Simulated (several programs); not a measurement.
## What each method gives for SiGeHF (chair-type functionalised monolayer)

SiGeHF (chair-type functionalised monolayer), relaxed with r2SCAN in the unnamed code, was computed with several methods. The sheet's in-plane cell has a = 4.000 Å, b = 4.000 Å (γ = 120.0°), and its outermost atoms lie 3.90 Å apart along the normal. Around Si lie 1 H at 1.50 Å and 3 Ge at 2.40 Å; around Ge lie 1 F at 1.74 Å and 3 Si at 2.40 Å; around H lie 1 Si at 1.50 Å; around F lie 1 Ge at 1.74 Å. Computed, not measured; no magnetism was allowed, and whether the structure is a known phase isn't checked.

```
Si Ge H F
1.0
     4.00012    0.00000    0.00000
    -2.00006    3.46420    0.00000
     0.00000    0.00000   31.30480
Si Ge H F
1 1 1 1
Cartesian
  0.0000 2.3095 10.3420
  2.0001 1.1547 9.6789
  0.0000 2.3095 11.8377
  2.0001 1.1547 7.9417
```
The sheet repeats along a and b alone.

Gaps and times are for a single point on this cell. Times are rough, from shared hosts (Arm Neoverse V1; Intel Xeon 6975P-C), and each method has its own mesh and cell size. PM6 (MOPAC), PM7 (MOPAC), GFN1-xTB (tblite), GFN2-xTB (tblite) treat a cluster of cells at its zone centre, which samples few k points: where these miss a band edge, the gap comes out too large for that reason alone. Gaps from k meshes are read at a limited set of points (mesh, symmetry points, PBE's band edges), so each method's own least gap may be somewhat smaller. xTB and the PM methods were fitted mostly to molecules, and can miss a solid's gap by electronvolts. Minimal bases can be far off for gaps. Times of the plane-wave rungs are withheld (a dash), since they come from other jobs, hosts and meshes; the meshes of hybrids and Hartree-Fock don't converge their gaps to the digits shown. GLLB-SC's gap includes the derivative discontinuity. d marks a direct gap, i an indirect one (no mark: not told apart).

| method | kind | gap (eV) | atoms computed | processor time |
| --- | --- | --- | --- | --- |
| PM7 (MOPAC) | semi-empirical | 6.36 | cluster | – |
| GFN1-xTB (tblite) | tight binding | 1.06 | cluster | – |
| PM6 (MOPAC) | semi-empirical | 5.74 | cluster | – |
| GFN2-xTB (tblite) | tight binding | 1.57 | cluster | – |
| light PBE (260 eV, its own mesh) | light plane-wave | 1.33 d | 4 | 3.1 s |
| PBE/single zeta (GPAW) | small basis | 1.23 d | 4 | – |
| PBE | semilocal | 1.34 d | 4 | – |
| LDA | semilocal | 1.23 d | 4 | – |
| GLLB-SC (GPAW) | model potential | 2.37 | 4 | – |
| r2SCAN | semilocal | 1.61 d | 4 | – |
| PBE+SOC | semilocal | 1.29 d | 4 | – |
| PBE0 | hybrid | 2.78 d | 4 | – |
| HSE06 | hybrid | 2.13 d | 4 | – |
| LC-ωPBE | hybrid | 6.70 d | 4 | – |
| Hartree-Fock | exact exchange | 7.54 d | 4 | – |
| HSE06+SOC | hybrid | 2.08 d | 4 | – |

Against HSE06 (2.13 eV) the nearest gap at the points sampled is that of HSE06+SOC (-0.05 eV) and the farthest that of Hartree-Fock (+5.41 eV). HSE06 is only a yardstick of convenience, and nearness to it can be luck.

Only the rows marked +SOC include spin-orbit coupling.
